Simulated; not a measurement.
## Structure relaxation of HfS

Theory: DFT PBE, scalar-relativistic, plane waves, PAW. Cutoff 420 eV, Γ-centred k mesh, Gaussian smearing, no spin polarisation in the final step.

The start puts HfS on the caesium chloride structure type (Pm-3m, No. 221), with Hf in place of Cs, S in place of Cl, at a guessed volume.

```
CELL_PARAMETERS angstrom
3.25608 0.00000 0.00000
0.00000 3.25608 0.00000
0.00000 0.00000 3.25608
ATOMIC_POSITIONS crystal
Hf 0.00000 0.00000 0.00000
S 0.50000 0.50000 0.50000
```

Cell and atoms relax at zero pressure; the relaxation can't lower the symmetry of the start. After a coarse first stage the cell is made exact in the group found at 0.06 Å.

Formation energies are uncorrected and refer to the elements' standard structures at the same level.

Task: Describe the relaxed structure.

Result: It keeps Pm-3m (No. 221). The result has the caesium chloride structure. Conventional cell: a = 3.196 Å. Hf is coordinated by 8 S at 2.77 Å and 6 Hf at 3.20 Å; S is coordinated by 8 Hf at 2.77 Å and 6 S at 3.20 Å.

```
Hf S
1.0
     3.19594    0.00000    0.00000
     0.00000    3.19594    0.00000
     0.00000    0.00000    3.19594
Hf S
1 1
Direct
  0.00000 0.00000 0.00000
  0.50000 0.50000 0.50000
```

Task: What are its volume, energy, density and gap?

Result: The volume per atom is 16.32 Å³ and the density is 10.71 g/cm³. The energy over the elements is -1.12 eV/atom and the gap on the 18×18×18 mesh is 0 eV (a metal).

The final run used a 18×18×18 mesh on its 2-atom cell and 0.10 eV smearing. The k mesh leaves about 4 meV/atom of noise in metals. Spin–orbit coupling is left out. A structure relaxed within its symmetry needn't be a true minimum. The steps took roughly 18 core-seconds in all.

Cost: 3 runs of about 0.31 core-minutes in all, on Intel Xeon 6975P-C (Granite Rapids) (shared hosts).